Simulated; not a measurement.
# Energy ranking of Na₂ZrO₂ structures

The calculation used DFT PBE, scalar-relativistic, plane waves, PAW. Settings: cutoff 420 eV, Γ-centred meshes spaced at most about 0.3 Å⁻¹, and about 0.25 Å⁻¹ or finer for metals (2π included), Gaussian smearing. Spin is collinear in cells that carry moments; the others ran without spin or lost their moments.

The zero of energy is the elements' standard structures at the same level (O₂ as a molecule); no fitted shifts are applied.

These are static total energies at zero pressure. Only the structures computed here compete, so a lower one can exist. For metals, differences of a few meV/atom aren't resolved. The magnetic state reached may not be the lowest.

Invented guesses were relaxed alike, and ends that match in structure, energy and magnetic state were merged. ΔE counts from the first row. Coordination counts O atoms around Na and Zr (those within 1.25 times the shortest such distance or 1.15 times the sum of covalent radii, 1.27 where that leaves under three). The ends were matched against large subsets of the Crystallography Open Database and the Materials Project, so a missing match doesn't prove that a structure is unreported.

| # | reached from | type and space group | atoms | Å³/atom | coordination | ΔE (meV/atom) | gap on mesh (eV) | moments | in databases |
| --- | --- | --- | --- | --- | --- | --- | --- | --- | --- |
| 1 | CaMn2P2 type (P-3m1) | P-3m1 (No. 164) | 5 | 15.9 | Na 3, Zr 6 | 0 | 0.00 | none | no match |
| 2 | random cell | R-3m (No. 166) | 5 | 15.9 | Na 3, Zr 6 | 0 | 0.00 | none | no match |
| 3 | K2NiO2 type (I4/mmm) | I4/mmm (No. 139) | 5 | 15.8 | Na 5, Zr 2 | 245 | 0.00 | none | no match |
| 4 | Mn2AlB2 type (Cmmm) | Cmmm (No. 65) | 5 | 17.7 | Na 4, Zr 2 | 330 | 0.00 | none | no match |
| 5 | YSi2Pd2 type (I4/mmm) | I4/mmm (No. 139) | 5 | 13.3 | Na 4, Zr 8 | 1302 | 0.00 | parallel, 1.0 μB | no match |

The first two are tied within the noise. The first: Space group P-3m1 (No. 164), trigonal, a = 3.207 Å, c = 8.898 Å. Na has 3 O at 2.48 Å, 6 Na at 3.21 Å and 3 Zr at 3.43 Å; around Zr lie 6 O at 2.23 Å, 6 Zr at 3.21 Å and 6 Na at 3.43 Å; around O lie 3 Zr at 2.23 Å and 3 Na at 2.48 Å. Its energy over the elements is −1.90 eV/atom. Whether it is stable depends on the other phases of the system, which aren't compared here. An observed structure of this formula, if there is one, may be missing.

Space group P-3m1 (No. 164). a = 3.207 Å, b = 3.207 Å, c = 8.898 Å, α = 90.00°, β = 90.00°, γ = 120.00°
```csv
atom,site,symmetry,x,y,z
Na,2d,3m.,0.3333,0.6667,0.6758
Zr,1a,-3m.,0.0000,0.0000,0.0000
O,2d,3m.,0.6667,0.3333,0.8604
```

The second: Space group R-3m (No. 166), trigonal, a = 3.208 Å, c = 26.711 Å. Na is surrounded by 3 O at 2.47 Å, 6 Na at 3.21 Å and 3 Zr at 3.43 Å; around Zr lie 6 O at 2.23 Å, 6 Zr at 3.21 Å and 6 Na at 3.43 Å; O is surrounded by 3 Zr at 2.23 Å and 3 Na at 2.47 Å. Counting O atoms around Na and Zr, the first and the second both have Na 3, Zr 6. Cells relaxed within their symmetry can be saddle points.

```cif
data_structure
_symmetry_space_group_name_H-M 'R-3m:H'
_symmetry_Int_Tables_number 166
_cell_length_a 3.2076
_cell_length_b 3.2076
_cell_length_c 26.7113
_cell_angle_alpha 90.000
_cell_angle_beta 90.000
_cell_angle_gamma 120.000
_cell_volume 238.01
loop_
_atom_site_label
_atom_site_type_symbol
_atom_site_symmetry_multiplicity
_atom_site_Wyckoff_symbol
_atom_site_fract_x
_atom_site_fract_y
_atom_site_fract_z
_atom_site_occupancy
Na1 Na 6 c 0.66667 0.33333 0.05871 1
Zr1 Zr 3 b 0.33333 0.66667 0.16667 1
O1 O 6 c 0.00000 0.00000 0.12017 1
```

Some candidate types were left out of the draw beforehand, so a known form may be missing.
